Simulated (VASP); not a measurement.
Crystal: TaAlO3.

```
Ta Al O
1.0
     3.08286   -0.03278    0.02902
    -1.56982    2.66013    0.01751
     0.12572    0.16019   13.13571
Ta Al O
2 2 6
Direct
  0.93952 0.98002 0.50379
  0.00623 0.01444 0.99389
  0.34648 0.67256 0.25255
  0.68605 0.30766 0.74158
  0.36807 0.63500 0.10128
  0.26803 0.63273 0.39290
  0.99797 0.97874 0.25229
  0.58841 0.30966 0.89559
  0.63490 0.27522 0.60535
  0.00298 0.08796 0.74975
```

The cell was built by a generator and needn't be a form met in nature.

```yaml
Program: VASP 6.6.1
Task: relaxation of cell and atoms
Functional: PBE
Potentials_or_basis: VASP PAW PBE potentials, release 64 (Ta_pv, Al, O)
Cutoff: 520 eV
k_mesh: 8 × 8 × 2
Occupations: gaussian, width 0.15 eV
Spin: no spin polarisation
```

At the start: pressure 5.2 GPa; volume 10.70 Å³/atom.

Problem. How do energy, volume and symmetry change on relaxing?

Solution. Over 35 steps the energy falls by 295.0 meV/atom and the volume is 10.51 Å³/atom (-1.8 %); space group P6_3/mmc (No. 194, to 0.05 Å).

The path:
```csv
step,energy change (eV),largest force (eV/Å),pressure (GPa),volume (Å³)
1,0.0000,14.5876,5.24,107.02
2,5.2911,34.3143,12.55,112.26
3,5.0281,34.0129,12.83,111.88
4,3.5120,29.2788,10.30,111.00
5,-0.8822,11.8089,-1.38,109.04
6,-1.8515,4.4777,-3.40,108.04
7,-1.8591,3.8740,-3.16,107.93
8,-2.3286,3.8954,1.54,105.56
9,-2.5770,1.1498,-2.00,106.41
10,-2.7748,0.7261,1.97,104.51
11,-2.7769,0.8406,2.49,104.30
12,-2.8756,0.6482,-0.10,105.31
13,-2.8773,0.7747,-0.41,105.45
14,-2.9061,0.4614,-0.70,105.44
15,-2.9062,0.4139,-0.69,105.44
16,-2.9279,0.2802,0.48,104.87
17,-2.9287,0.2676,0.62,104.75
18,-2.9363,0.2571,-0.05,105.07
19,-2.9363,0.2620,0.01,105.08
20,-2.9412,0.0979,-0.37,105.27
21,-2.9417,0.1270,-0.43,105.34
22,-2.9449,0.1583,0.20,105.08
23,-2.9450,0.1685,0.16,105.07
24,-2.9476,0.0728,0.18,105.01
25,-2.9476,0.0797,0.18,105.01
26,-2.9483,0.0895,-0.13,105.15
27,-2.9483,0.0745,-0.14,105.13
28,-2.9490,0.0699,-0.03,105.10
29,-2.9491,0.0986,0.05,105.08
30,-2.9497,0.0487,0.05,105.09
31,-2.9497,0.0520,0.06,105.09
32,-2.9500,0.0441,-0.06,105.14
33,-2.9502,0.0427,-0.17,105.18
34,-2.9503,0.0378,0.01,105.09
35,-2.9503,0.0238,-0.02,105.11
```

Final structure:
```
CELL_PARAMETERS angstrom
3.03673 0.00051 -0.00017
-1.52047 2.63108 0.00101
0.00361 -0.00165 13.15416
ATOMIC_POSITIONS crystal
Ta 0.98334 0.98908 0.49889
Ta 0.98455 0.99033 0.99892
Al 0.31693 0.65598 0.24890
Al 0.65022 0.32253 0.74890
O 0.31769 0.65604 0.09957
O 0.31665 0.65519 0.39819
O 0.98372 0.98923 0.24884
O 0.65140 0.32395 0.89823
O 0.65059 0.32263 0.59961
O 0.98354 0.98904 0.74894
```

Run time: the PBE cell relaxation behind this (10 atoms in its input) took 23 min on 4 MPI ranks of Intel Xeon Platinum 8488C (Sapphire Rapids). The command was `mpirun -np 4 vasp_std > vasp.out`. The host was shared with other jobs.
